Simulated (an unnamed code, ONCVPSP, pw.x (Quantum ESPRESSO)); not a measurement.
tungsten (W): does the ONCV potential hold in the solid?

W, optimised norm-conserving Vanderbilt (ONCV), made with ONCVPSP 4.0.1.1 (patched build) (PBE, scalar-relativistic). Core [Kr] 4d10 4f14, reference 5s2 5p6 5d4 (charge +2). Waves: 5s: rc 1.55 bohr, ncon 5, nbas 8, qcut 6.5 1/bohr, 1 projector; 5p: rc 1.50 bohr, ncon 4, nbas 9, qcut 8.9 1/bohr, 2 projectors, debl 0.9 Ha; 5d: rc 1.90 bohr, ncon 4, nbas 8, qcut 5.9 1/bohr, 2 projectors, debl 1.2 Ha. Local part: polynomial inside 0.95 bohr (lpopt 1, dvloc0 0 Ha). Core correction: none.

In the p channel the program set the typed energies aside and used -2.179, 0.250 Ha.

Crystal test: bcc W in pw.x 7.5, no spin, 14³ k-points, Fermi–Dirac smearing 0.01 Ry, cutoffs 155/620 Ry. The reference is all-electron LAPW (unnamed code) with the same functional, mesh and smearing; V0 and B0 come from Birch–Murnaghan fits to the pressures at five volumes. Errors are pseudo minus all-electron; Δ is the rms difference of the E(V) curves that follow from these fits, minima aligned, over ±6 % about the mean V0. Mesh and smearing are coarse, so the numbers serve the comparison and aren't converged zero-temperature values; the lattice is a test structure that the element need not adopt.

```csv
V (Å³/atom),P all-electron (GPa),P pseudo (GPa)
15.323,17.51,72.83
15.727,8.35,65.62
16.130,0.30,59.08
16.533,-6.79,53.12
16.936,-13.02,47.66
```

All-electron: a0 = 3.184 Å (V0 = 16.15 Å³/atom), B0 = 300.6 GPa.

Pseudopotential: mean pressure error (GPa): +58.39. The pressure does not cross zero within the volumes sampled, so no fit is given. This is a poor potential for the solid. Note: ghosts flagged at negative energy: s at -81.5 eV; GHOST(+) flagged for p at 303.0 eV. A true bound ghost makes a file unfit for plane-wave use. Atomic configuration tests: 3 of 4 tests not solved or not reliable.

Question: At the middle volume, how do free energy and pressure move when the wave cutoff is lowered (ecutrho kept at four times it)?

Answer:

```csv
cutoff (Ry),shift of F (meV/atom),shift of P (GPa)
70,+6088.3,-304.91
93,+304.0,-28.44
124,+28.9,-0.99
```

Input at the middle volume:

```
&control
  calculation='scf', prefix='x', pseudo_dir='./', outdir='./tmp', tstress=.true., disk_io='low'
/
&system
  ibrav=0, nat=1, ntyp=1, ecutwfc=155, ecutrho=620, nbnd=15,
  occupations='smearing', smearing='fd', degauss=0.01
/
&electrons
  conv_thr=1e-09, mixing_beta=0.4, electron_maxstep=70
/
ATOMIC_SPECIES
W 1.0 W.UPF
CELL_PARAMETERS angstrom
  -1.59168867 1.59168867 1.59168867
  1.59168867 -1.59168867 1.59168867
  1.59168867 1.59168867 -1.59168867
ATOMIC_POSITIONS crystal
W 0.0000 0.0000 0.0000
K_POINTS automatic
14 14 14 0 0 0
```

```bash
pw.x < W.scf.in > W.scf.out
```

Lines of the output:

```
Message from routine setup:
     using ibrav=0 with symmetry is DISCOURAGED, use correct ibrav instead
     lattice parameter (alat)  =       5.2098  a.u.
     unit-cell volume          =     108.8506 (a.u.)^3
     number of electrons       =        14.00
     number of Kohn-Sham states=           15
     kinetic-energy cutoff     =     155.0000  Ry
     charge density cutoff     =     620.0000  Ry
     scf convergence threshold =      1.0E-09
     Exchange-correlation= PBE
     number of k points=   104  Fermi-Dirac smearing, width (Ry)=  0.0100
     iteration #  1     ecut=   155.00 Ry     beta= 0.40
     total energy              =    -143.57746554 Ry
     estimated scf accuracy    <       6.41156675 Ry
     iteration #  2     ecut=   155.00 Ry     beta= 0.40
     total energy              =    -142.01444184 Ry
     estimated scf accuracy    <       2.27044625 Ry
     iteration #  3     ecut=   155.00 Ry     beta= 0.40
     total energy              =    -142.95861001 Ry
     estimated scf accuracy    <       6.91942638 Ry
     iteration #  4     ecut=   155.00 Ry     beta= 0.40
     total energy              =    -140.53396978 Ry
     estimated scf accuracy    <       9.47886801 Ry
     iteration #  5     ecut=   155.00 Ry     beta= 0.40
     total energy              =    -142.33036887 Ry
     estimated scf accuracy    <       0.13869030 Ry
     iteration #  6     ecut=   155.00 Ry     beta= 0.40
     total energy              =    -142.28564561 Ry
     estimated scf accuracy    <       0.25789665 Ry
     iteration #  7     ecut=   155.00 Ry     beta= 0.40
     total energy              =    -142.22970339 Ry
     estimated scf accuracy    <       0.19083823 Ry
     iteration #  8     ecut=   155.00 Ry     beta= 0.40
     total energy              =    -142.22839229 Ry
     estimated scf accuracy    <       0.11042080 Ry
     [... 19 iterations left out ...]
     iteration # 28     ecut=   155.00 Ry     beta= 0.40
     total energy              =    -142.16064832 Ry
     estimated scf accuracy    <       0.00006408 Ry
     iteration # 29     ecut=   155.00 Ry     beta= 0.40
     total energy              =    -142.16063750 Ry
     estimated scf accuracy    <       0.00002351 Ry
     iteration # 30     ecut=   155.00 Ry     beta= 0.40
     total energy              =    -142.16064155 Ry
     estimated scf accuracy    <       0.00000019 Ry
     iteration # 31     ecut=   155.00 Ry     beta= 0.40
     total energy              =    -142.16064159 Ry
     estimated scf accuracy    <          1.9E-09 Ry
     iteration # 32     ecut=   155.00 Ry     beta= 0.40
     total energy              =    -142.16064159 Ry
     estimated scf accuracy    <          8.2E-09 Ry
     iteration # 33     ecut=   155.00 Ry     beta= 0.40
     total energy              =    -142.16064159 Ry
     estimated scf accuracy    <          9.9E-09 Ry
     iteration # 34     ecut=   155.00 Ry     beta= 0.40
     total energy              =    -142.16064159 Ry
     estimated scf accuracy    <          9.6E-09 Ry
     iteration # 35     ecut=   155.00 Ry     beta= 0.40
     the Fermi energy is    21.0243 ev
!    total energy              =    -142.16064159 Ry
     estimated scf accuracy    <          5.7E-11 Ry
     smearing contrib. (-TS)   =      -0.00475226 Ry
     The total energy is F=E-TS. E is the sum of the following terms:
     one-electron contribution =     -33.64417909 Ry
     hartree contribution      =      27.87582614 Ry
     xc contribution           =     -17.81639529 Ry
     ewald contribution        =    -118.57114108 Ry
     convergence has been achieved in  35 iterations
          total   stress  (Ry/bohr**3)                   (kbar)     P=      590.80
```

The run at the middle volume (104 k-points, 35 iterations) took about 2.6 min on one core of a shared host (Intel(R) Xeon(R) 6975P-C, 192 threads, 378 GiB, load 77).
